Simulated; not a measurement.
The cell below belongs to a search over invented structures; it isn't taken from experiment.

Input and command of a plane-wave DFT calculation:

```yaml
crystal:
  lattice:
    - [3.2269760095, 0.0, 0.0]
    - [0.0, 3.2269760095, 0.0]
    - [0.0, 0.0, 10.3749934338]
  atoms:
    - { symbol: V, position: [0.0, 0.0, 0.9335532734], spin: 2.0 }
    - { symbol: V, position: [0.5, 0.5, 0.549616205], spin: -2.0 }
    - { symbol: Sb, position: [0.5, 0.5, 0.1213416436] }
    - { symbol: As, position: [0.0, 0.0, 0.6623288391] }
    - { symbol: As, position: [0.0, 0.0, 0.4022920265] }
    - { symbol: As, position: [0.5, 0.5, 0.8308699825] }
basis:
  ecutwfc: 500
kpoints:
  mp_grid: { grid: [10, 10, 4] }
  band_path:
    path:
      - [[0.0, 0.0, 0.0], [0.0, 0.5, 0.0], [0.5, 0.5, 0.0], [0.0, 0.0, 0.0], [0.0, 0.0, 0.5], [0.0, 0.5, 0.5], [0.5, 0.5, 0.5], [0.0, 0.0, 0.5]]
      - [[0.0, 0.5, 0.0], [0.0, 0.5, 0.5]]
      - [[0.5, 0.5, 0.0], [0.5, 0.5, 0.5]]
    npoints: 14
hamiltonian:
  xc: r2scan
scf:
  occupations: { method: gaussian, width: 0.1 }
  n_extra_bands: 15
output:
  forces: true
  stress: true
  eigenvalues: true
  populations: true
  dos: { projected: true, de: 0.02, nscf_kmesh: { grid: [12, 12, 5] } }
  bader: true
  write_density: true
  write_potential: true
  elf: true
  volumetric_format: npy
magnetization:
  spin_polarized: true
```

```bash
dft run input.yaml --threads 1 --pin off --max-ram 2560MiB --backend cpu --events-out ev --progress --plain --runs-dir out
```

Processor: Intel(R) Xeon(R) Platinum 8375C CPU @ 2.90GHz (Ice Lake), 1 thread, on a host shared with other jobs.

Q: How long does it run, and how much memory does it take?

A: About 7.6 min, peak memory 1.3 GiB. It solves 58 bands at 63 k points (after reduction by symmetry) with about 2713 plane waves, in 23 SCF iterations.
